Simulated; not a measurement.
**ScAlCO: reading a single point**

```
CELL_PARAMETERS angstrom
10.63457 0.00000 0.00000
0.00423 -3.29270 0.00000
0.00000 0.00000 13.66741
ATOMIC_POSITIONS crystal
Sc 0.91092 0.51819 0.16805
Sc 0.81667 0.11128 0.36472
Sc 0.41625 0.52415 0.17237
Sc 0.32138 0.11466 0.36664
Al 0.13422 0.01558 0.16106
Al 0.03259 0.59204 0.35816
Al 0.69489 0.02900 0.17798
Al 0.59275 0.60946 0.37359
O 0.52658 0.01330 0.13123
O 0.42828 0.58904 0.32609
O 0.39466 0.44081 0.01443
O 0.29102 0.03274 0.21340
C 0.81556 0.98189 0.06692
C 0.72324 0.56323 0.26559
C 0.10403 0.47688 0.08311
C 0.00817 0.03350 0.27098
```

Level: PBE, no spin polarisation; 420 eV; 2×6×1 (shifted by 0, 0.5, 0 steps) mesh; fermi-dirac occupations (width 0.1 eV); the program, fixed geometry.

Question: Is it stable against the elements?

Answer: -0.32 eV an atom against the elements' usual phases (free molecules for gases, crystals otherwise, with no correction for O₂ or N₂), so it is bound against them; other compounds may still compete. Relaxing would lower it.

Question: Where is the largest force?

Answer: The largest is on Sc3: 5.04 eV/Å, components (0.60, 0.06, -5.00). It makes 71° with the line to a nearest neighbour, O9 at 2.07 Å.

Question: Metal or insulator?

Answer: It is a metal, with about 14 states/eV a cell as the mean within 0.25 eV of the Fermi level, mostly C p (38 %), O p (30 %) and Sc d (14 %).

Question: Give the Bader charges.

Answer: Bader charges in e: Sc +1.44 to +2.01, Al +0.62 to +2.32, C -2.63 to -1.17, O -1.56 to -0.56. In the mean Sc gives up most and C takes most.

Origin: a slab in vacuum, so it need not be a known compound. Caveats: the exchange-correlation potential is rough where the density is thin; many states at the Fermi level without spin polarisation, so a magnetic state may lie lower; the k mesh is coarse if the cell is a metal; atoms or cell far from equilibrium; stress is the mean over slab and vacuum.

Timing: the run behind this (16 atoms in its input) took 1.7 min of wall time on 2 threads (processor not recorded). The program was a development build.
